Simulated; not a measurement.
**ZnCd3Te4 (P-43m)**

Method: DFT PBE, scalar-relativistic, plane waves, PAW.

Settings: cutoff 420 eV, Γ-centred mesh 4×4×4 on the computed 8-atom cell, Gaussian smearing of 0.02 eV; no spin polarisation.

The structure is relaxed at this level of theory with its symmetry kept, and needn't be the ground state of this composition.

```
Zn Cd Te
1.0
     6.50740    0.00000    0.00000
     0.00000    6.50740    0.00000
     0.00000    0.00000    6.50740
Zn Cd Te
1 3 4
Direct
  0.00000 0.00000 0.00000
  0.00000 0.50000 0.50000
  0.50000 0.00000 0.50000
  0.50000 0.50000 0.00000
  0.76033 0.76033 0.23967
  0.76033 0.23967 0.76033
  0.23967 0.76033 0.76033
  0.23967 0.23967 0.23967
```

```json
{
 "Space group": "P-43m (No. 215)",
 "Volume per atom": "34.45 Å³",
 "Formation energy from the elements' standard states (uncorrected)": "-0.458 eV/atom",
 "Kohn–Sham band gap": "0.67 eV, direct at Γ",
 "Orbital (Löwdin) character of the top 1 eV of the valence band": "Te 5p 92 %, unprojected 4 %",
 "Orbital (Löwdin) character of the lowest 1 eV of the conduction band": "Cd 5s 39 %, Te 5p 26 %, Te 5s 16 %, Zn 4s 15 %",
 "Electron masses at the edge by direction of the standard setting (m_e; one valley, along these axes only; no spin-orbit coupling)": "x: 0.059; y: 0.059; z: 0.059",
 "Hole masses at the edge by direction of the standard setting (m_e; one valley, along these axes only; no spin-orbit coupling)": "x: 0.60, 0.60, 0.060; y: 0.60, 0.60, 0.060; z: 0.60, 0.60, 0.060",
 "Bulk modulus": "37 GPa",
 "Its pressure derivative": "4.7",
 "Bader charge by site (e)": "Zn (1 in the cell) 0.54, Cd (3 in the cell) 0.52, Te (4 in the cell) -0.53"
}
```

Spin-orbit coupling is left out, which matters for the bands of heavy elements.

The cell was found from a structure generator's guess, not taken from experiment. Kohn–Sham gaps at this level usually fall short of measured ones. Löwdin shares on free-atom orbitals overweight diffuse shells in the empty bands.

Wall-clock times with 8 atoms in the input, where recorded: PBE cell relaxation, 89 s; PBE single point, 3.8 min. They ran on one thread of Intel Xeon at 2.7 GHz. Launch command: `dft run input.yaml --threads 1 --pin off --max-ram 2560MiB --backend cpu --events-out ev --progress --plain --runs-dir out`. The times give a sense of scale, and aren't a controlled comparison. The hosts were shared with other jobs. The program was a development build.
